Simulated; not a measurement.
## 5 guesses for Hf2C and where they end

Computed with DFT PBE, scalar-relativistic, plane waves, PAW. All cells share a 420 eV cutoff and Γ-centred k meshes spaced at most about 0.3 Å⁻¹ (about 0.25 or finer for metals, 2π included). No spin polarisation in the final relaxations.

Each guess was relaxed in cell and atoms at zero pressure, within the symmetry of its start. Temperature and zero-point effects are left out. Coordination counts C atoms around Hf (those within 1.25 times the shortest such distance or 1.15 times the sum of covalent radii, 1.27 where that leaves under three).

| guess | made from | start group | V start (Å³/atom) | end group | V end (Å³/atom) | coordination at the end | gap on mesh (eV) | E over the lowest end (meV/atom) |
| --- | --- | --- | --- | --- | --- | --- | --- | --- |
| 1 | Al2Pd type | Fm-3m | 19.3 | Fm-3m (anti-fluorite) | 15.5 | Hf 4 | 0 | 223 |
| 2 | random cell | R-3m | 17.5 | ? | ? | ? | ? | ? |
| 3 | random cell | P6/mmm | 20.4 | P6/mmm | 19.5 | Hf 1 | 0 | 1312 |
| 4 | Te2Mo type | P6_3/mmc | 16.1 | P6_3/mmc (anti-2H molybdenite) | 16.8 | Hf 3 | 0 | 0 |
| 5 | Hg2Rh type | P4/mmm | 15.9 | P4/mmm | 15.9 | Hf 4 | 0 | 270 |

Guess 2 as it starts:

```cif
data_structure
_symmetry_space_group_name_H-M 'R-3m:H'
_symmetry_Int_Tables_number 166
_cell_length_a 4.4772
_cell_length_b 4.4772
_cell_length_c 9.0636
_cell_angle_alpha 90.000
_cell_angle_beta 90.000
_cell_angle_gamma 120.000
_cell_volume 157.34
loop_
_atom_site_label
_atom_site_type_symbol
_atom_site_symmetry_multiplicity
_atom_site_Wyckoff_symbol
_atom_site_fract_x
_atom_site_fract_y
_atom_site_fract_z
_atom_site_occupancy
Hf1 Hf 6 c 0.33333 0.66667 0.86990 1
C1 C 3 a 0.00000 0.00000 0.00000 1
```

Problem. Predict the end of this guess and its energy over the lowest end.

Solution. It ends in space group R-3m (No. 166), with a = 4.152 Å, c = 9.362 Å, 15.5 Å³/atom and no gap. It lies 222 meV/atom over the lowest end, above guess 4 and within the noise of guess 1. Counting C atoms around Hf, this end has Hf 4 and the lowest (guess 4) has Hf 3.

```cif
data_structure
_symmetry_space_group_name_H-M 'P 1'
_symmetry_Int_Tables_number 1
_cell_length_a 3.9351
_cell_length_b 3.9351
_cell_length_c 3.9351
_cell_angle_alpha 63.688
_cell_angle_beta 63.688
_cell_angle_gamma 63.688
_cell_volume 46.60
loop_
_atom_site_label
_atom_site_type_symbol
_atom_site_fract_x
_atom_site_fract_y
_atom_site_fract_z
_atom_site_occupancy
Hf1 Hf 0.25130 0.25130 0.25130 1
Hf2 Hf 0.74870 0.74870 0.74870 1
C1 C 0.00000 0.00000 0.00000 1
```

Energies over the elements count from the elements' standard structures at the same level, with no fitted energy shifts.

Problem. Is the lowest end bound against the elements?

Solution. Yes: its formation energy is −0.09 eV/atom. A negative formation energy is needed for stability but isn't enough: competing phases decide.

The k mesh leaves some 4 meV/atom of noise in the energy of each metallic cell. These runs have no spin–orbit coupling, which can matter for Hf. The reference form of C is held partly by dispersion forces, which this level lacks. Cells relaxed within their symmetry can be saddle points. A lower structure may well exist outside this small set. Some types were kept out of the candidates beforehand, so the set may lack a known form.

Timing: 5 of the runs behind this (PBE cell relaxation; inputs of 3 to 6 atoms) took 73 s to 8.3 min of wall time each (median 3.6 min), on one thread of Intel Xeon at 2.5 GHz (Skylake/Cascade Lake). Launch command: `dft run input.yaml --threads 1 --pin off --max-ram 2560MiB --backend cpu --events-out ev --progress --plain --runs-dir out`. The hosts were shared with other jobs. The program was a development build.
